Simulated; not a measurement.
**NaGdS2 (NaFeO2 type): zero-pressure volume and bulk modulus with r²SCAN + D4**

One table from this session's results is given with a row withheld; the runs are named, their logs left out.

Program: an electronic-structure code. Level of theory: DFT r²SCAN + D4 with U = 4 eV on Gd 4f, scalar-relativistic, plane waves, PAW. These are calculated values, not measurements.

4 further runs of the same task are left out: 2 that didn't finish, 2 set aside as unsound or not needed.

## The system as given

The structure is trigonal, space group R-3m (No. 166). The conventional cell has a = 4.018 Å, b = 4.018 Å, c = 19.874 Å, α = 90.00°, β = 90.00°, γ = 120.00°. Na (site symmetry -3m) has 6 S at 2.93 Å as nearest neighbours. Around Gd (site symmetry -3m) lie 6 S at 2.78 Å. S (site symmetry 3m) is surrounded by 3 Gd at 2.78 Å and 3 Na at 2.93 Å.

Coordinates:

```
Na Gd S
1.0
     2.00899    1.15989    6.62480
    -2.00899    1.15989    6.62480
     0.00000   -2.31978    6.62480
Na Gd S
1 1 2
Direct
  0.50000 0.50000 0.50000
  0.00000 0.00000 0.00000
  0.25633 0.25633 0.25633
  0.74367 0.74367 0.74367
```

An earlier run on this cell at PBE+U (U_eff = 6 eV on Gd 4f) gave 0.87 GPa at 23.156 Å³/atom (8×8×8 mesh), mesh gap 1.94 eV, moments in the atoms' spheres Gd 6.98 μB.

Set-up of the first run:

Input file input.yaml:

```yaml
crystal:
  lattice:
    - [2.0089879003, 1.159889705, 6.6247979989]
    - [-2.0089879003, 1.159889705, 6.6247979989]
    - [0.0, -2.31977941, 6.6247979989]
  atoms:
    - { symbol: Na, position: [0.5, 0.5, 0.5] }
    - { symbol: Gd, position: [0.0, 0.0, 0.0], spin: 7.68 }
    - { symbol: S, position: [0.2563294064, 0.2563294064, 0.2563294064] }
    - { symbol: S, position: [0.7436705936, 0.7436705936, 0.7436705936] }
basis:
  ecutwfc: 500
  ecutrho_ratio: 4
kpoints:
  mp_grid: { grid: [8, 8, 8] }
hamiltonian:
  xc: r2scan
  dispersion: d4
  hubbard: { sites: [{ species: Gd, l: f, u_eff: 4.0 }] }
scf:
  occupations: { method: gaussian, width: 0.05 }
  lower_state_search: "off"
output:
  forces: true
  stress: true
  eigenvalues: true
  populations: true
magnetization:
  spin_polarized: true
relax:
  f_tol: 0.02
  max_steps: 40
  cell: { stress_tol: 0.2, fix: [volume] }
checkpoint:
  read: start.run
  write: ck
  compress: false
  write_wavefunctions: false
  write_every: 100000
```

start.run holds the state of a PBE+U run on this cell.

Launch:

```
$ dft run input.yaml --threads 4 --pin off --max-ram 6144MiB --backend cpu --events-out ev --progress --plain --runs-dir out
```

Among the steps run: At the given cell; Stepping to 23.063 Å³/atom; Stepping to 22.932 Å³/atom; Volume × 0.98 of the new zero; Volume × 1.02 of the new zero; Volume × 0.96 of the new zero; Volume × 1.04 of the new zero.

One of the session's tables, all rows but one given; the rest of the session is left out.

It belongs to the step «Energy and pressure against volume». 

| volume (Å³/atom) | energy (meV/atom) | pressure (GPa) |
| --- | --- | --- |
| 22.015 | 6.23 | 2.19 |
| 22.473 | 1.59 | 1.06 |
| 22.932 | 0.00 | 0.06 |
| 23.391 | ? | ? |
| 23.849 | 4.74 | -1.65 |

**Question.** Estimate the row for volume (Å³/atom) = 23.391.

Worked estimate for «energy (meV/atom)». A straight line through the neighbours (22.932, 0.00) and (23.849, 4.74) gives 0.00 + (4.74 − 0.00) × (23.391 − 22.932) / (23.849 − 22.932) = 2.37; a parabola fitted to 3 rows on both sides gives 1.05.

As computed: energy (meV/atom): 1.15; pressure (GPa): -0.84. In «energy (meV/atom)» the line misses by +1.22 and the parabola by -0.10.

Run times: 8 of the runs behind this (inputs of 4 atoms) needed 30 to 81 s of wall time each (median 70 s), on 4 threads of Arm Neoverse V1. Among them: PBE+U fixed-volume relaxation, 30 s. The hosts were shared, so the times are rough. The program was a development build.
